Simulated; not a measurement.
**Calculated gradients around a point defect for HgTe with iodine replacing Te**

Defect: iodine replacing Te, cell charge +1, 24 atoms; a supercell of HgTe (space group P3_221) built from a Materials Project structure (computed, not necessarily an observed phase), with the ions relaxed around the defect (PBE).

Space group C2 (No. 5); a = 16.1528, b = 9.3259, c = 10.4080 Å.

```
site  Wyckoff  site symmetry       x       y       z
 Hg1       2a              2  0.0000  0.3023  0.0000
 Hg2       4c              1  0.7453  0.5926  0.9942
 Hg4       2a              2  0.0000  0.8472  0.0000
 Hg5       4c              1  0.1188  0.1057  0.6833
 Hg6       4c              1  0.8245  0.3416  0.6841
 Hg7       4c              1  0.3358  0.3265  0.6592
 Hg8       4c              1  0.0734  0.5820  0.6707
   I       2b              2  0.0000  0.2344  0.5000
Te14       4c              1  0.7505  0.5106  0.4993
Te16       2b              2  0.0000  0.7633  0.5000
Te17       4c              1  0.1189  0.1184  0.1676
Te18       4c              1  0.8708  0.3708  0.1681
Te19       4c              1  0.3697  0.3604  0.1639
Te20       4c              1  0.1208  0.6177  0.1660
```

One atom of each set is listed; the run and its k-mesh use a cell of 24 atoms with edges of 9.33, 9.33, 10.41 Å.

Method: Kohn–Sham DFT, r2SCAN, plane waves and PAW, scalar-relativistic, 500 eV cutoff, Γ-centred 3×3×2 k-points, Fermi–Dirac smearing 0.01 eV, cell charge +1.

V_zz is the principal component of the electric field gradient with the largest magnitude, η = (V_xx − V_yy)/V_zz and C_Q = eQV_zz/h.

Moments used: Q(127I) = -688.2 mb; Q(201Hg) = 387.0 mb. A dash for C_Q marks nuclei without such a moment.

The last gradient column comes from a run on the pure host: its own cell of 6 atoms at the same lattice, r2SCAN, 8×8×4 k-points, ions relaxed with PBE. Small differences can come from the two k-meshes. The host run has forces up to 0.2 eV/Å, so its positions are off equilibrium and its gradients hang on them.

Q: List the sites by distance from the defect with their parameters.

A: The run is not spin-polarised.

```
site  atoms alike  distance (Å)  to the next image (Å)  V_zz (10²¹ V/m²)     η  C_Q (MHz)  V_zz (η) in the pure host
   I            1          0.00                   9.33              33.0  0.43       -550            Te -34.9 (0.66)
 Hg5            2          2.96                   7.32              21.3  0.75        199               -44.4 (0.09)
 Hg6            2          3.57                   6.67             -44.6  0.61       -417               -44.4 (0.09)
 Hg8            2          3.88                   6.45             -47.6  0.21       -445               -44.4 (0.09)
Te17            2          4.10                   7.29             -31.6  0.60          –               -34.9 (0.66)
Te18            2          4.23                   7.37             -22.3  0.82          –               -34.9 (0.66)
Te16            1          4.39                   4.93             -30.5  0.72          –               -34.9 (0.66)
Te14            2          4.55                   4.78             -25.7  0.76          –               -34.9 (0.66)
 Hg7            2          4.92                   5.74             -42.6  0.25       -399               -44.4 (0.09)
Te19            2          5.37                   7.02             -33.9  0.73          –               -34.9 (0.66)
 Hg2            2          6.63                   6.72             -47.6  0.25       -445               -44.4 (0.09)
```

The nearest sites are listed, then the nearest (where missing) and the farthest of each element: 11 of 14 sites, with |V_zz| up to 49.8 on the others.

Against the pure host, among the host's own atoms, the gradient tensor moves most on Hg5 at 2.96 Å, by 36.8 along its most changed direction (V_zz from -44.4 to 21.3, now along another axis); on Hg2, the farthest listed (6.63 Å), it moves by 7.80. On Hg5 the largest value lies along another axis than in the host, so the two V_zz can't be compared directly.

The impurity has 2 Hg at 2.96 Å, angle 132°.

The defect repeats with the cell of 24 atoms, so it feels its images. Te14 and Hg2 lie about as near to a second image as to the first, so V_zz and η there (zeros too) aren't those beside a lone defect. The relaxation keeps the site symmetry 2 of the start, so the impurity can move only along its axis; a start off the site could end lower. A uniform background compensates the cell's charge. Spin–orbit coupling is left out, which by the program's warning shifts gradients at and beside heavy atoms such as Hg by some per cent, and by up to a factor of two. With these PAW files V_zz is typically within 2 to 3 % of all-electron values, but misses above 10 % occur on I.

Cost: of two timed runs behind this (inputs of 6 to 24 atoms), the shorter took 83 s of wall time and the longer 2.8 min, on 1 to 4 threads of Arm Neoverse V1 or Arm Neoverse V2. Launch command of the longer: `dft run input.yaml --threads 4 --pin off --max-ram 8192MiB --backend cpu --events-out ev --progress --plain --runs-dir out`. The machines were shared, so the times are rough. The program was a development build.
